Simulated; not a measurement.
An input:

```yaml
crystal:
  lattice:
    - [4.2337145407, 0.0, 0.0]
    - [-2.1168572704, 3.6665043446, 0.0]
    - [0.0, 0.0, 2.2904269274]
  atoms:
    - { symbol: Cr, position: [1.0, 0.0, 0.0] }
    - { symbol: Cr, position: [0.3333333333, 0.6666666667, 0.5] }
    - { symbol: Cr, position: [0.6666666667, 0.3333333333, 0.5] }
hamiltonian:
  xc: pbe
  pseudopotentials:
    kind: paw
    paw:
      Cr: "pseudopotentials/Cr.paw"
basis:
  ecutwfc: 420
  fft_grid_basis: typed
kpoints:
  mp_grid: { grid: [11, 11, 18], shift: [0, 0, 0] }
magnetization:
  spin_polarized: false
scf:
  occupations: { method: fermi_dirac, width: 0.1 }
```

Terminal output

```
Engine: dft, x86_64-unknown-linux-gnu
Pseudopotentials: kind: paw
Pseudopotential: Cr, paw, valence charge 14, recommended cutoff 420 eV (normal) 
Functional definition: PBE
  parameter kappa = 0.804
  parameter beta = 0.06672455060314922
  exchange = pbe_x(kappa = kappa, mu = beta*pi^2/3)
  correlation = pbe_c(beta = beta)
Crystal: 3 atoms, lattice volume = 35.554 Å³
Basis set: ecut = 420 eV, 685 PW (Γ)
Bands: 26, of which v1, the nominal top of the filled ones, is band 21 counted from 1 (20 counted from 0)
Symmetry: 24 space group operations
Space group: P6/mmm (ITA 191), of the structure as read, at distance tolerance 3.3e-5 Å
k-points: 160 of 2178
Non-local potential: Cr, projectors of the file, l = 0: 3, l = 1: 2, l = 2: 3, l = 3: 1
PAW form: soft (Blöchl's): semilocal exchange-correlation on the pseudo side does not see the compensation charge
PAW one-centre angular grid: Cr, 590 points (default); XC on 64 Gauss nodes
Initial density: superposition of atomic densities (neutral atoms: chi_scale 0, normalization atom), corrected by the library's trained network
Initial wavefunctions: pseudopotential atomic-orbital guess
Functional: x = pbe(κ = 0.804, μ = 0.2195149727645171), c = pbe(β = 0.06672455060314922)
SCF iter   1: F=—  HF=-10132.262522 eV  |F-HF|=—  |Δ(HF+E_count)|=         —  Δρ=2.34e-2  dr2=2.80e-1  ethr=1.77e-3  ⟨swp⟩=3.5  Hψ=12767  notcnv=0
SCF iter   2: F=—  HF=-10132.254934 eV  |F-HF|=—  |Δ(HF+E_count)|=   7.59e-3  Δρ=1.56e-2  dr2=1.37e-1  ethr=6.67e-4  ⟨swp⟩=2.0  Hψ=5745  notcnv=0
SCF iter   3: F=—  HF=-10132.250760 eV  |F-HF|=—  |Δ(HF+E_count)|=   4.17e-3  Δρ=5.51e-3  dr2=8.11e-3  ethr=3.26e-4  ⟨swp⟩=1.8  Hψ=4442  notcnv=0
SCF iter   4: F=—  HF=-10132.248411 eV  |F-HF|=—  |Δ(HF+E_count)|=   2.35e-3  Δρ=7.50e-4  dr2=1.71e-4  ethr=1.93e-5  ⟨swp⟩=3.0  Hψ=8736  notcnv=0
SCF iter   5: F=—  HF=-10132.248434 eV  |F-HF|=—  |Δ(HF+E_count)|=   2.34e-5  Δρ=2.58e-4  dr2=1.79e-5  ethr=4.07e-7  ⟨swp⟩=2.0  Hψ=5467  notcnv=0
SCF iter   6: F=—  HF=-10132.248437 eV  |F-HF|=—  |Δ(HF+E_count)|=   2.39e-6  Δρ=6.25e-5  dr2=9.10e-7  ethr=4.27e-8  ⟨swp⟩=2.2  Hψ=5395  notcnv=0
SCF iter   7: F=-10132.248437 eV  HF=-10132.248437 eV  |F-HF|=1.67e-8  |Δ(HF+E_count)|=   5.93e-8  Δρ=9.07e-6  dr2=1.75e-8  ethr=2.38e-10  ⟨swp⟩=2.5  Hψ=8417  notcnv=0
SCF 1 converged in 7 iterations: F = -10132.248437 eV  dr2 = 1.75e-8
SCF converged after 7 iterations
Free energy (F): -10132.248437 eV
Harris-Foulkes:  -10132.248437 eV  (|F-HF|=1.67e-8)
Internal energy: -10132.091954 eV  (E = F + TS)
E sigma→0 (E₀):  -10132.170195 eV
Entropy (-TS):   -0.156483 eV (-52.161 meV/atom)
Fermi energy:    18.810990 eV
--- Per-component energies (eV) ---
  E_band       = -451.866985
  E_kinetic    = 1031.489965
  E_local      = -3633.686893  (includes V_loc(G=0)·N_el)
  E_nonlocal   = 238.176125
  E_hartree    = 1584.511668
  E_xc         = -419.947402
  E_vxc        = -535.799343  (∫ρ·V_xc dr)
  E_paw        = -3586.414361  (= ΣΔE_a)
  E_vpaw       = -721.076077  (= ΣTr[D̂ρ^β])
  E_aug_tail   = 0.001204  (compensation charges beyond the density's cutoff)
  E_ewald      = -5346.222259
  E_smearing   = -0.156483  (= −TS)
  E_closure    = -0.000000  (closes the sum)
  Σ components = -10132.248437   (vs F -10132.248437, Δ=0.00e0)
```

The run behind this (3 atoms in its input) took 11 s (wall time) on one thread (processor not recorded). The program was a development build.
